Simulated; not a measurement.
All numbers below come from an electronic-structure code, DFT PBE+D3(BJ), scalar-relativistic, plane waves, PAW. Settings: cutoff 420 eV, Γ-centred meshes spaced at most about 0.3 Å⁻¹, and about 0.25 Å⁻¹ or finer for metals (2π included), Gaussian smearing. No spin polarisation in the final relaxations.

These are static total energies at zero pressure.

Two relaxed structures of H₂Cl₃:

1.

```
H Cl
1.0
     3.04946    0.00000    0.00000
    -1.52473    2.64091    0.00000
     0.00000    0.00000   10.41440
H Cl
2 3
Direct
  0.66667 0.33333 0.66921
  0.33333 0.66667 0.33079
  0.66667 0.33333 0.33307
  0.33333 0.66667 0.66693
  0.00000 0.00000 0.00000
```

2.

```
H Cl
1.0
     3.09924    0.00000    0.00000
     0.00000    3.09924    0.00000
     0.00000    0.00000    9.42768
H Cl
2 3
Direct
  0.50000 0.00000 0.00190
  0.00000 0.50000 0.99810
  0.00000 0.50000 0.32448
  0.50000 0.00000 0.67552
  0.50000 0.50000 0.00000
```

Task: Which would you expect to be lower, and how large is the difference?

Result: Cell 1 is lower, by 0.37 eV/atom. Cell 1 has space group P-3m1 (No. 164), 16.8 Å³/atom and no gap on its mesh; cell 2 has space group P-4m2 (No. 115), 18.1 Å³/atom and no gap. Counting Cl atoms around H (those within 1.25 times the shortest such distance or 1.15 times the sum of covalent radii, 1.27 where that leaves under three), cell 1 has H 3 and cell 2 has H 2. Both come from invented guesses. A third cell relaxed alike, in Immm, lies 169 meV/atom below the lower of the two.

In P-3m1, P-4m2 an odd number of electrons in the primitive cell allows no gap without spin; a larger cell or a magnetic state could open one. With hydrogen, zero-point motion can shift such differences by 10 meV/atom or more. A magnetic state wasn't ruled out in cells without spin, among them P-3m1, P-4m2. Cells relaxed within their symmetry can be saddle points.

Time and hardware: 3 of the runs behind this (PBE+D3(BJ) cell relaxation; inputs of 5 atoms) took 63 s to 8.6 min of wall time each, on one thread of Intel Xeon at 2.5 GHz (Skylake/Cascade Lake). Launch command: `dft run input.yaml --threads 1 --pin off --max-ram 2560MiB --backend cpu --events-out ev --progress --plain --runs-dir out`. The hosts were shared, and the program was a development build.
